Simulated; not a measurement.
Theory: DFT PBE, scalar-relativistic, plane waves, PAW. All cells share a 420 eV cutoff and Γ-centred k meshes spaced at most about 0.3 Å⁻¹ (2π included). No spin polarisation.

These are static total energies at zero pressure.

Problem. Order these relaxed structures of Cd₂HgS₃ by energy, lowest first, with the energy over the lowest of them.
A. Space group C2 (No. 5), monoclinic, a = 7.246 Å, b = 4.111 Å, c = 9.755 Å, β = 96.5°. Around Cd lie 4 S at 2.57–2.68 Å; around Hg lie 2 S at 2.38 Å; around S on a site of symmetry 2 lie 4 Cd at 2.57–2.68 Å; S on a site of symmetry 1 has 1 Hg at 2.38 Å and 2 Cd at 2.57–2.62 Å.
B. Space group P3m1 (No. 156), trigonal, a = 4.208 Å, c = 10.290 Å. Cd on its first site has 4 S at 2.57 Å; around Cd on its second site lie 4 S at 2.57 Å; Hg has 4 S at 2.59 Å; around S on its first site lie 1 Cd at 2.57 Å and 3 Hg at 2.59 Å; 2 more sites not described.

Solution. B (0 meV/atom), A (69 meV/atom). Counting S atoms around Cd and Hg (those within 1.25 times the shortest such distance or 1.15 times the sum of covalent radii, 1.27 where that leaves under three): B has Cd 4, Hg 4; A has Cd 4, Hg 2. Both come from invented guesses. Shaken at random and relaxed again, B came back.

Spin–orbit coupling, which can matter for Hg, is left out. Cells without such a test can be saddle points. Some types were kept out of the candidates beforehand, so the set may lack a known form.
